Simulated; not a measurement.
**YbNi₂P₂, a known structure type with other elements, at an estimated volume**

```
Ni Yb P
1.0
     0.00000    3.77165    0.00000
     3.77165    0.00000    0.00000
     1.88583    1.88583   -4.52473
Ni Yb P
2 1 2
Direct
  0.75000 0.25000 0.50000
  0.25000 0.75000 0.50000
  0.00000 0.00000 0.00000
  0.37500 0.37500 0.25000
  0.62500 0.62500 0.75000
```

Method: PBEsol, with U_eff = 5.76 eV on P p (all-electron-ortho-atomic projectors), no spin polarisation; PAW, plane waves to 420 eV, 6×6×6 Γ-centred mesh, fermi-dirac occupations (width 0.1 eV), atoms fixed.

(1) How is the charge shared?

(2) Which atom feels the largest force, and which way?

(3) What does the stress say?

(4) Metal or insulator?

Origin: a known structure type with other elements, at an estimated volume, so it need not be a known compound. Caveats: no spin polarisation, so a magnetic state may lie lower; the k mesh is coarse if the cell is a metal.

Results:

(1) Bader charges in e: Yb +1.43, Ni -0.03, P -0.69. In the mean Yb gives up most and P takes most.

(2) The largest is on P5 (and as large on other atoms): 0.82 eV/Å, components (0.00, 0.00, -0.82). It makes 121° with the line to a nearest neighbour, Ni1 at 2.20 Å.

(3) The pressure is 9.7 GPa (compression positive), so with the atoms held at these fractions the cell would first expand; the forces are large, so a full relaxation may end otherwise. The principal stresses 9.0, 9.0, 11.0 GPa differ, so its shape would change too.

(4) It is a metal, with about 3.4 states/eV a cell as the mean within 0.25 eV of the Fermi level, mostly Yb f (34 %), Ni d (34 %) and P p (17 %).

Run time: the run behind this (5 atoms in its input) needed 58 s of wall time on one thread (processor not recorded). The program was a development build.
